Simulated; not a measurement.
Molecular dynamics on a 2×2×2 supercell (32 atoms) of Ga2PN (ordering on zincblende), relaxed with r2SCAN. Forces come from r2SCAN in a plane-wave code: Langevin thermostat and barostat (NPT), 100 K, steps of 3 fs. Classical nuclei, no spin polarisation; a few dozen steps show the first response, not equilibrium. The structure comes from a prototype and may be hypothetical.

```yaml
crystal:
  lattice:
    - [7.0618206242, 0.0, 0.0]
    - [0.0, 7.0618206242, 0.0]
    - [0.0, 0.0, 9.9142510427]
  atoms:
    - { symbol: "N", position: [0.0, 0.0, 0.0] }
    - { symbol: Ga, position: [0.0, 0.25, 0.396391918] }
    - { symbol: P, position: [0.25, 0.25, 0.25] }
    - { symbol: Ga, position: [0.25, 0.0, 0.103608082] }
    - { symbol: "N", position: [0.0, 0.0, 0.5] }
    - { symbol: Ga, position: [0.0, 0.25, 0.896391918] }
    - { symbol: P, position: [0.25, 0.25, 0.75] }
    - { symbol: Ga, position: [0.25, 0.0, 0.603608082] }
    - { symbol: "N", position: [0.0, 0.5, 0.0] }
    - { symbol: Ga, position: [0.0, 0.75, 0.396391918] }
    - { symbol: P, position: [0.25, 0.75, 0.25] }
    - { symbol: Ga, position: [0.25, 0.5, 0.103608082] }
    - { symbol: "N", position: [0.0, 0.5, 0.5] }
    - { symbol: Ga, position: [0.0, 0.75, 0.896391918] }
    - { symbol: P, position: [0.25, 0.75, 0.75] }
    - { symbol: Ga, position: [0.25, 0.5, 0.603608082] }
    - { symbol: "N", position: [0.5, 0.0, 0.0] }
    - { symbol: Ga, position: [0.5, 0.25, 0.396391918] }
    - { symbol: P, position: [0.75, 0.25, 0.25] }
    - { symbol: Ga, position: [0.75, 0.0, 0.103608082] }
    - { symbol: "N", position: [0.5, 0.0, 0.5] }
    - { symbol: Ga, position: [0.5, 0.25, 0.896391918] }
    - { symbol: P, position: [0.75, 0.25, 0.75] }
    - { symbol: Ga, position: [0.75, 0.0, 0.603608082] }
    - { symbol: "N", position: [0.5, 0.5, 0.0] }
    - { symbol: Ga, position: [0.5, 0.75, 0.396391918] }
    - { symbol: P, position: [0.75, 0.75, 0.25] }
    - { symbol: Ga, position: [0.75, 0.5, 0.103608082] }
    - { symbol: "N", position: [0.5, 0.5, 0.5] }
    - { symbol: Ga, position: [0.5, 0.75, 0.896391918] }
    - { symbol: P, position: [0.75, 0.75, 0.75] }
    - { symbol: Ga, position: [0.75, 0.5, 0.603608082] }
kpoints:
  mp_grid: { grid: [2, 2, 2] }
hamiltonian:
  xc: r2scan
scf:
  occupations: { method: fermi_dirac, width: 0.02 }
md:
  ensemble: npt_langevin
  temperature: 100
  timestep: 3.0
  n_steps: 30
  initial_velocities: maxwell_boltzmann
  seed: 538
```

Command: `dft run input.yaml --threads 4 --pin off --max-ram 3686MiB --backend cpu --events-out ev --progress --plain --runs-dir out`. Wall time 5.3 min on 4 threads of AMD EPYC 9R45 96-Core Processor (Zen 5) (shared host), load about 0.3 per core; peak host memory 3.2 GiB.

```
step  t (fs)  T (K)  free energy F from step 0 (meV/atom)  kinetic energy (meV/atom)  pressure (GPa)  volume (Å³/atom)  largest force (eV/Å)
   0       0     97                                   0.0                       12.5            0.33             15.45                  0.07
   1       3     95                                   0.4                       12.3            0.31             15.45                  0.30
   2       6     88                                   1.7                       11.3            0.30             15.45                  0.61
   3       9     78                                   3.6                       10.1            0.32             15.45                  0.90
   4      12     63                                   5.6                        8.1            0.35             15.45                  1.10
   5      15     50                                   7.1                        6.4            0.33             15.45                  1.18
   6      18     45                                   8.2                        5.8            0.28             15.45                  1.13
   7      21     43                                   8.6                        5.5            0.21             15.46                  0.99
   8      24     45                                   8.3                        5.8            0.14             15.47                  0.92
   9      27     53                                   7.6                        6.9            0.09             15.47                  0.89
  10      30     59                                   7.1                        7.6            0.04             15.48                  0.83
  11      33     61                                   7.0                        7.8           -0.03             15.48                  0.81
  12      36     70                                   7.2                        9.0           -0.10             15.49                  0.87
  13      39     69                                   7.6                        8.9           -0.15             15.50                  0.90
  14      42     64                                   8.2                        8.2           -0.21             15.51                  0.93
  15      45     65                                   8.9                        8.4           -0.24             15.52                  0.95
  16      48     59                                   9.3                        7.7           -0.26             15.53                  0.94
  17      51     59                                   9.4                        7.6           -0.28             15.53                  0.91
  18      54     63                                   9.4                        8.1           -0.29             15.53                  0.88
  19      57     72                                   9.3                        9.3           -0.27             15.53                  0.87
  20      60     73                                   9.2                        9.5           -0.27             15.53                  0.90
  21      63     75                                   9.3                        9.8           -0.28             15.54                  0.92
  22      66     75                                   9.4                        9.7           -0.31             15.54                  0.90
  23      69     70                                   9.6                        9.1           -0.34             15.54                  0.85
  24      72     61                                   9.7                        7.9           -0.40             15.55                  0.86
  25      75     62                                   9.8                        8.0           -0.44             15.56                  0.85
  26      78     67                                   9.5                        8.7           -0.49             15.56                  0.95
  27      81     69                                   9.0                        8.9           -0.57             15.57                  0.97
  28      84     75                                   8.2                        9.7           -0.65             15.58                  0.90
  29      87     84                                   7.4                       10.9           -0.70             15.59                  0.75
  30      90     89                                   7.2                       11.5           -0.73             15.60                  0.73
```

The temperature starts at 97 K, is lowest at step 7 (43 K, 21 fs) and ends at 89 K. The atoms start on their lattice sites with kinetic energy alone, so much of it first passes into potential energy.

Positions (Å) and forces (eV/Å) at step 30:
```
cell (Å): 7.084 0.000 0.000; 0.000 7.084 0.000; 0.000 0.000 9.945
N    0.000  -0.035  -0.003     0.092   0.087   0.071
Ga  -0.071   1.760   3.977     0.328  -0.173  -0.296
P    1.711   1.704   2.498     0.022   0.080  -0.096
Ga   1.799  -0.070   0.986    -0.035   0.336   0.388
N   -0.014  -0.045   4.977    -0.234   0.450   0.233
Ga  -0.009   1.725   8.906     0.230   0.204   0.283
P    1.767   1.784   7.459    -0.053   0.055   0.349
Ga   1.721   0.032   6.044     0.221  -0.574  -0.387
N   -0.014   3.507   0.011    -0.002   0.054   0.084
Ga  -0.040   5.282   3.943     0.185   0.119   0.005
P    1.762   5.284   2.516    -0.330  -0.142  -0.344
Ga   1.757   3.500   1.043    -0.053   0.011   0.102
N   -0.028   3.528   4.970    -0.028  -0.031   0.156
Ga   0.007   5.271   8.951    -0.187  -0.059  -0.039
P    1.749   5.322   7.498     0.161  -0.129  -0.472
Ga   1.756   3.529   5.995    -0.152   0.468   0.175
N    3.593  -0.014   0.038    -0.318   0.112  -0.526
Ga   3.490   1.766   3.945     0.095  -0.140   0.028
P    5.279   1.784   2.467    -0.152   0.349   0.598
Ga   5.349   0.040   1.060    -0.096  -0.534  -0.325
N    3.503   0.012   5.013     0.231  -0.067  -0.084
Ga   3.545   1.783   8.916    -0.147  -0.141   0.295
P    5.314   1.816   7.488    -0.094  -0.214  -0.294
Ga   5.324   0.033   6.050    -0.298  -0.385  -0.195
N    3.487   3.541  -0.006     0.447  -0.008   0.078
Ga   3.518   5.325   3.938    -0.024   0.119   0.587
P    5.276   5.348   2.505     0.250  -0.296  -0.252
Ga   5.305   3.555   1.034    -0.186   0.160  -0.054
N    3.497   3.533   4.994     0.297   0.091  -0.290
Ga   3.559   5.318   8.886    -0.143  -0.052   0.412
P    5.333   5.286   7.470    -0.001   0.503  -0.073
Ga   5.283   3.567   5.995    -0.026  -0.251  -0.121
```
